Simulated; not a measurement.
The calculation used DFT PBE, scalar-relativistic, plane waves, PAW. Settings: cutoff 420 eV, Γ-centred meshes spaced at most about 0.3 Å⁻¹, and about 0.25 Å⁻¹ or finer for metals (2π included), Gaussian smearing. No spin polarisation.

Each guess is relaxed in cell and atoms at zero pressure, on a coarse mesh first where it starts far from rest and then on a converged one. The steps can't lower the symmetry of the start, but it can rise. Energies are static (0 K, no zero-point motion).

Two unrelaxed guesses for BeZn₂TeS₂:

A.

```
Be Zn Te S
1.0
     5.78075    0.00000    0.00000
     0.00000    5.78075    0.00000
     0.00000    0.00000    3.38623
Be Zn Te S
1 2 1 2
Direct
  0.00000 0.00000 0.00000
  0.00000 0.50000 0.00000
  0.50000 0.00000 0.00000
  0.50000 0.50000 0.00000
  0.00000 0.50000 0.50000
  0.50000 0.00000 0.50000
```

B.

```
Be Zn Te S
1.0
     4.76928    0.00000    0.00000
    -2.38464    4.13032    0.00000
     0.00000    0.00000    7.24862
Be Zn Te S
1 2 1 2
Direct
  0.00000 0.00000 0.50000
  0.33333 0.66667 0.50000
  0.66667 0.33333 0.50000
  0.00000 0.00000 0.00000
  0.33333 0.66667 0.00000
  0.66667 0.33333 0.00000
```

**Question.** Where do they end, and which end is lower?

**Answer.** B ends lower, by 211 meV/atom. A: P4/mmm at 18.9 Å³/atom → P4/mmm at 22.7 Å³/atom; B: P6/mmm at 23.8 Å³/atom → P6/mmm at 17.6 Å³/atom. Counting S or Te atoms around Be and Zn (for each partner element, those within 1.25 times its shortest distance or 1.15 times the sum of covalent radii, where it is the nearest in units of that sum or under 1.3; the shortest distance is added where it is long for a bond), the end of A has Be 4 from 3.9 Å, Zn 4 and the end of B has Be 2, Zn 2. End of A. Conventional cell: a = 5.486 Å, c = 4.523 Å. Be is surrounded by 4 Zn at 2.74 Å; Zn has 2 S at 2.26 Å, 2 Be at 2.74 Å and 2 Te at 2.74 Å; around Te lie 4 Zn at 2.74 Å; S is surrounded by 2 Zn at 2.26 Å. End of B. Conventional cell: a = 4.782 Å, c = 5.339 Å. Be has 2 Te at 2.67 Å and 6 Zn at 2.76 Å; Zn is surrounded by 2 S at 2.67 Å, 3 Be at 2.76 Å and 3 Zn at 2.76 Å; around Te lie 2 Be at 2.67 Å and 6 S at 2.76 Å; around S lie 2 Zn at 2.67 Å, 3 Te at 2.76 Å and 3 S at 2.76 Å.

Ends held by symmetry can be saddle points. Neither end is the lowest form computed: that has space group P-4m2 (No. 115) and lies 0.77 eV/atom below the better end. Even the lowest of the cells shown lies +0.36 eV/atom against the elements. These runs have no spin–orbit coupling, which can matter for Te. Some candidate types were left out of the draw beforehand, so a known form may be missing.
